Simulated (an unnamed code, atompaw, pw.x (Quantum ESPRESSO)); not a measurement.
Equation-of-state test of one PAW (atompaw) potential (Ge)

```json
{
  "Element": "Ge (Z = 32)",
  "Generator": "atompaw 4.2.0.5",
  "Type": "PAW",
  "Functional": "PBE",
  "Relativity": "scalar-relativistic",
  "Frozen core": "[Ar] 3d10",
  "Valence charge": "4",
  "Reference configuration": "4s2 4p2",
  "Partial waves": "4s (bound): rc 1.65 bohr; 4s channel at 2.95 Ry: rc 2.35 bohr; 4p (bound): rc 2.35 bohr; 4p channel at 3.95 Ry: rc 2.35 bohr; 4d channel at 0.35 Ry: rc 2.35 bohr",
  "Local potential": "bessel scheme, radius 1.65 bohr",
  "Core correction": "smooth core density matched at 1.20 bohr",
  "Augmentation charge": "gaussian compensation charge, radius 1.90 bohr; PAW radius 2.35 bohr; waves and projectors: custom rrkj gramschmidtortho"
}
```

Crystal test: bcc Ge in pw.x 7.5, no spin, 14³ k-points, Fermi–Dirac smearing 0.01 Ry, cutoffs 40/400 Ry. The reference is all-electron LAPW (unnamed code) with the same functional, mesh and smearing; V0 and B0 come from Birch–Murnaghan fits to the pressures at five volumes. Errors are pseudo minus all-electron; Δ is the rms difference of the E(V) curves that follow from these fits, minima aligned, over ±6 % about the mean V0. Mesh and smearing are coarse, so the numbers serve the comparison and aren't converged zero-temperature values; the lattice is a test structure that the element need not adopt.

All-electron: a0 = 3.377 Å (V0 = 19.26 Å³/atom), B0 = 64.5 GPa.

How far does the potential miss the all-electron equation of state?

mean pressure error (GPa): -0.61; a0 (Å): 3.367; a0 error (%): -0.32; B0 error (%): +2.1; Δ (meV/atom): 2.6.

```tsv
V (Å³/atom)	P all-electron (GPa)	P pseudo (GPa)
18.392	3.30	2.62
18.876	1.36	0.72
19.360	-0.33	-0.93
19.844	-1.80	-2.37
20.328	-3.08	-3.62
```

At the middle volume, how do free energy and pressure move when the wave cutoff is lowered (ecutrho held at 400 Ry)?

```tsv
cutoff (Ry)	shift of F (meV/atom)	shift of P (GPa)
18	+7.2	+0.00
24	+4.4	-0.11
32	+0.2	-0.01
```

Input at the middle volume:

```
&control
  calculation='scf', prefix='x', pseudo_dir='./', outdir='./tmp', tstress=.true., disk_io='low'
/
&system
  ibrav=0, nat=1, ntyp=1, ecutwfc=40, ecutrho=400, nbnd=9,
  occupations='smearing', smearing='fd', degauss=0.01
/
&electrons
  conv_thr=1e-09, mixing_beta=0.4, electron_maxstep=70
/
ATOMIC_SPECIES
Ge 1.0 Ge.UPF
CELL_PARAMETERS angstrom
  -1.69153811 1.69153811 1.69153811
  1.69153811 -1.69153811 1.69153811
  1.69153811 1.69153811 -1.69153811
ATOMIC_POSITIONS crystal
Ge 0.0000 0.0000 0.0000
K_POINTS automatic
14 14 14 0 0 0
```

```bash
pw.x < Ge.scf.in > Ge.scf.out
```

Lines of the output:

```
Message from routine setup:
     using ibrav=0 with symmetry is DISCOURAGED, use correct ibrav instead
     lattice parameter (alat)  =       5.5366  a.u.
     unit-cell volume          =     130.6478 (a.u.)^3
     number of electrons       =         4.00
     number of Kohn-Sham states=            9
     kinetic-energy cutoff     =      40.0000  Ry
     charge density cutoff     =     400.0000  Ry
     scf convergence threshold =      1.0E-09
     Exchange-correlation= SLA PW PBX PBC
     number of k points=   104  Fermi-Dirac smearing, width (Ry)=  0.0100
     negative rho (up, down):  5.355E-02 0.000E+00
     iteration #  1     ecut=    40.00 Ry     beta= 0.40
     negative rho (up, down):  5.563E-02 0.000E+00
     total energy              =    -164.09768387 Ry
     estimated scf accuracy    <       0.00206436 Ry
     iteration #  2     ecut=    40.00 Ry     beta= 0.40
     negative rho (up, down):  5.869E-02 0.000E+00
     total energy              =    -164.09736952 Ry
     estimated scf accuracy    <       0.00062913 Ry
     iteration #  3     ecut=    40.00 Ry     beta= 0.40
     negative rho (up, down):  5.918E-02 0.000E+00
     total energy              =    -164.09739683 Ry
     estimated scf accuracy    <       0.00000230 Ry
     iteration #  4     ecut=    40.00 Ry     beta= 0.40
     negative rho (up, down):  5.920E-02 0.000E+00
     total energy              =    -164.09739702 Ry
     estimated scf accuracy    <          5.9E-09 Ry
     iteration #  5     ecut=    40.00 Ry     beta= 0.40
     negative rho (up, down):  5.919E-02 0.000E+00
     the Fermi energy is     7.5673 ev
!    total energy              =    -164.09739702 Ry
     estimated scf accuracy    <          4.9E-10 Ry
     smearing contrib. (-TS)   =      -0.00193993 Ry
     convergence has been achieved in   5 iterations
     negative rho (up, down):  5.919E-02 0.000E+00
          total   stress  (Ry/bohr**3)                   (kbar)     P=       -9.33
```

The 8 pw.x runs together took about 38 s on one core of a shared server CPU.
